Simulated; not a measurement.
**Cd started on a Si site in rutile SiO2, 72 atoms, charge −2**

All numbers come from an electronic-structure code (PAW, plane waves, no spin–orbit coupling) at the single k point (¼, ¼, ¼) without its symmetry partners. The atoms were relaxed with PBEsol in a fixed cell; other functionals are single points on those atoms unless said otherwise. The valence top and gap of the host come from its small cell on a dense mesh, with the band extrema sought between the mesh points, lined up by the mean potential, PBEsol gap 5.35 eV, HSE06 gap 7.50 eV. The charge correction uses an assumed dielectric constant of 11.

Relaxed structure:

```cif
data_structure
_symmetry_space_group_name_H-M 'P 1'
_symmetry_Int_Tables_number 1
_cell_length_a 8.3887
_cell_length_b 8.3887
_cell_length_c 8.0356
_cell_angle_alpha 90.000
_cell_angle_beta 90.000
_cell_angle_gamma 90.000
_cell_volume 565.47
loop_
_atom_site_label
_atom_site_type_symbol
_atom_site_fract_x
_atom_site_fract_y
_atom_site_fract_z
_atom_site_occupancy
Si1 Si 0.00020 0.00010 0.99926 1
Si2 Si 0.00021 0.00007 0.33314 1
Si3 Si 0.00020 0.00009 0.66702 1
Si4 Si 0.00020 0.50009 0.99886 1
Si5 Si 0.00017 0.50010 0.33315 1
Si6 Si 0.00020 0.50011 0.66744 1
Si7 Si 0.50020 0.00011 0.99887 1
Si8 Si 0.50018 0.00008 0.33314 1
Si9 Si 0.50021 0.00011 0.66743 1
Si10 Si 0.50021 0.50014 0.99795 1
Si11 Si 0.50017 0.50009 0.66834 1
Si12 Si 0.24543 0.24537 0.16639 1
Si13 Si 0.24541 0.24533 0.49990 1
Si14 Si 0.25131 0.25120 0.83316 1
Si15 Si 0.25106 0.74922 0.16254 1
Si16 Si 0.25108 0.74923 0.50377 1
Si17 Si 0.24958 0.75074 0.83316 1
Si18 Si 0.74935 0.25092 0.16252 1
Si19 Si 0.74938 0.25094 0.50377 1
Si20 Si 0.75082 0.24950 0.83314 1
Si21 Si 0.75495 0.75484 0.16638 1
Si22 Si 0.75490 0.75483 0.49989 1
Si23 Si 0.74912 0.74904 0.83313 1
Cd1 Cd 0.50028 0.49995 0.33315 1
O1 O 0.15173 0.15160 0.99847 1
O2 O 0.14454 0.14441 0.33314 1
O3 O 0.15173 0.15160 0.66780 1
O4 O 0.14474 0.65818 0.99549 1
O5 O 0.15518 0.65178 0.33315 1
O6 O 0.14478 0.65818 0.67079 1
O7 O 0.65833 0.14459 0.99548 1
O8 O 0.65190 0.15507 0.33314 1
O9 O 0.65833 0.14462 0.67081 1
O10 O 0.65640 0.65629 0.00018 1
O11 O 0.67222 0.67216 0.33312 1
O12 O 0.65639 0.65626 0.66611 1
O13 O 0.34403 0.34396 0.00021 1
O14 O 0.32809 0.32807 0.33318 1
O15 O 0.34400 0.34396 0.66608 1
O16 O 0.34210 0.85557 0.99550 1
O17 O 0.34850 0.84515 0.33315 1
O18 O 0.34209 0.85562 0.67082 1
O19 O 0.85568 0.34198 0.99548 1
O20 O 0.84522 0.34841 0.33315 1
O21 O 0.85571 0.34199 0.67082 1
O22 O 0.84869 0.84860 0.99850 1
O23 O 0.85586 0.85576 0.33315 1
O24 O 0.84869 0.84860 0.66780 1
O25 O 0.09493 0.40217 0.16545 1
O26 O 0.09491 0.40217 0.50085 1
O27 O 0.10018 0.40531 0.83316 1
O28 O 0.09770 0.90260 0.16486 1
O29 O 0.09769 0.90259 0.50142 1
O30 O 0.09585 0.90442 0.83315 1
O31 O 0.60898 0.39138 0.13303 1
O32 O 0.60895 0.39133 0.53326 1
O33 O 0.59710 0.40320 0.83315 1
O34 O 0.59812 0.90537 0.16544 1
O35 O 0.59812 0.90535 0.50084 1
O36 O 0.59497 0.90012 0.83313 1
O37 O 0.40230 0.09488 0.16545 1
O38 O 0.40230 0.09486 0.50085 1
O39 O 0.40544 0.10011 0.83317 1
O40 O 0.39153 0.60886 0.13315 1
O41 O 0.39156 0.60890 0.53315 1
O42 O 0.40330 0.59702 0.83314 1
O43 O 0.90273 0.09761 0.16487 1
O44 O 0.90272 0.09759 0.50142 1
O45 O 0.90456 0.09576 0.83314 1
O46 O 0.90546 0.59802 0.16544 1
O47 O 0.90544 0.59803 0.50084 1
O48 O 0.90024 0.59490 0.83314 1
```

Chemical potentials μ are those of reference phases of the elements at zero temperature by the same functional (the usual solids, diamond for C, grey Sn, and the molecules H2, N2, O2, F2, Cl2, Br2 and S8).

| functional | E(defect) − E(host) − Σ nμ + q·E_VBM (eV) | monopole (eV) | alignment (eV) | formation energy at E_F = VBM (eV) | moment (μB) | wall time, shared host |
| --- | --- | --- | --- | --- | --- | --- |
| PBEsol | 11.87 | 0.90 | -0.41 | 12.36 | 0 (no spin) | 31 s on 7 threads of Neoverse-V2 (relaxation) |
| HSE06 | 14.19 | 0.90 | -0.40 | 14.69 | 0 (no spin) | 2.2 min on 7 threads of Neoverse-V2 |

HSE06 one-electron levels near the gap (the ten most localised at most), from the host's valence top, not corrected for the charge's images:

```tsv
level (eV)	spin	filling	atoms sharing it	element of the atom with most weight
-0.09	both	2.00	35.5	spread
0.42	both	2.00	7.3	Cd
0.83	both	2.00	7.3	Cd
```

All elements are taken at their own reference at once; growth conditions shift these energies, within the limits that competing phases set.

One k point and a cell of this size can leave errors of several tenths of an eV in such numbers.
